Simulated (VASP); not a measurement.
CeO:

```
Ce O
1.0
     0.00000    2.63318    2.63318
     2.63318    0.00000    2.63318
     2.63318    2.63318    0.00000
Ce O
1 1
Direct
  0.00000 0.00000 0.00000
  0.25000 0.25000 0.25000
```

The cell comes from a database or a generator and needn't be the stable form of this composition.

Base run:

```yaml
Program: VASP 6.6.1
Functional: PBE
Potentials_or_basis: VASP PAW PBE potentials, release 64 (Ce, O)
Cutoff: 520 eV
k_mesh: 6 × 6 × 6
Occupations: gaussian, width 0.05 eV
Spin: collinear spin, ferromagnetic start
Starting_moments: "[1.0, 0.0] μB"
Fixed_moment: 4 μB
Hubbard_terms: Ce f U = 5 eV
```

Its results: pressure 30.6 GPa; net moment 4.00 μB per cell; site moments Ce +1.88; O +0.82 μB.

Q: The run is repeated on the same cell with these changes: fixed moment from 4 μB to none; further incar settings from ALGO = Normal; EDIFF = 1e-06; NBANDS = 20 to ALGO = Fast; EDIFF = 1e-07. What comes out?

A: Pressure 22.3 GPa; net moment 0.96 μB per cell; site moments Ce +0.90; O -0.04 μB.

Caveats: the magnetic or orbital state may not be the lowest; the moment is held away from its start (some runs); the pressure on the cell as given is tens of GPa (some runs); the total moment is fixed, so each spin has its own Fermi level (some runs).

Of two timed runs behind this (PBE+U single point; inputs of 2 atoms), the shorter took 21 s of wall time and the longer 90 s, on one MPI rank of Intel Xeon 6975P-C (Granite Rapids). Launch command: `mpirun -np 1 vasp_std > vasp.out`. The hosts were shared with other jobs.
